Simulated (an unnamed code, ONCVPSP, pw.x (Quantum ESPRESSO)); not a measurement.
## Equation-of-state test of one ONCV potential (H (Z = 1))

```json
{
 "Element": "hydrogen",
 "Generator": "ONCVPSP 4.0.1.1 (patched build)",
 "Type": "optimised norm-conserving Vanderbilt (ONCV)",
 "Functional": "PBE",
 "Relativity": "scalar-relativistic",
 "Frozen core": "none",
 "Valence charge": "1",
 "Reference configuration": "1s1",
 "Partial waves": "1s: rc 1.45 bohr, ncon 4, nbas 8, qcut 7.8 1/bohr, 2 projectors, debl 1.6 Ha; p scattering state at 0.14 Ha: rc 1.55 bohr, ncon 3, nbas 6, qcut 4.5 1/bohr, 1 projector",
 "Local potential": "polynomial inside 1.10 bohr (lpopt 3, dvloc0 4 Ha)",
 "Core correction": "none"
}
```

Crystal test: diamond H in pw.x 7.5, no spin, 15³ k-points, Fermi–Dirac smearing 0.01 Ry, cutoffs 45/180 Ry. The reference is all-electron LAPW (unnamed code) with the same functional, mesh and smearing; V0 and B0 come from Birch–Murnaghan fits to the pressures at five volumes. Errors are pseudo minus all-electron; Δ is the rms difference of the E(V) curves that follow from these fits, minima aligned, over ±6 % about the mean V0. Mesh and smearing are coarse, so the numbers serve the comparison and aren't converged zero-temperature values; the lattice is a test structure that the element need not adopt.

| V (Å³/atom) | P all-electron (GPa) | P pseudo (GPa) |
| --- | --- | --- |
| 3.256 | 4.83 | 6.38 |
| 3.341 | 2.18 | 3.60 |
| 3.427 | -0.21 | 1.09 |
| 3.513 | -2.36 | -1.16 |
| 3.598 | -4.29 | -3.20 |

All-electron: a0 = 3.013 Å (V0 = 3.42 Å³/atom), B0 = 91.2 GPa.

Pseudopotential: mean pressure error (GPa): +1.31; a0 (Å): 3.027; a0 error (%): +0.47; B0 error (%): +0.4; Δ (meV/atom): 1.0. The largest radius (1.55 bohr) exceeds half the bond length (1.23 bohr), so the spheres overlap, which is one possible source of error among others.

Q: At the middle volume, how do free energy and pressure move when the wave cutoff is lowered (ecutrho kept at four times it)?

A:

```
cutoff (Ry)  shift of F (meV/atom)  shift of P (GPa)
         20                 +101.2             -8.83
         27                  +35.3             -4.35
         36                   +5.6             -1.02
```

The run at the middle volume (120 k-points, 7 iterations) took about 2.9 s on one core of a shared host (Intel(R) Xeon(R) Platinum 8488C, 96 threads, 372 GiB, load 56).
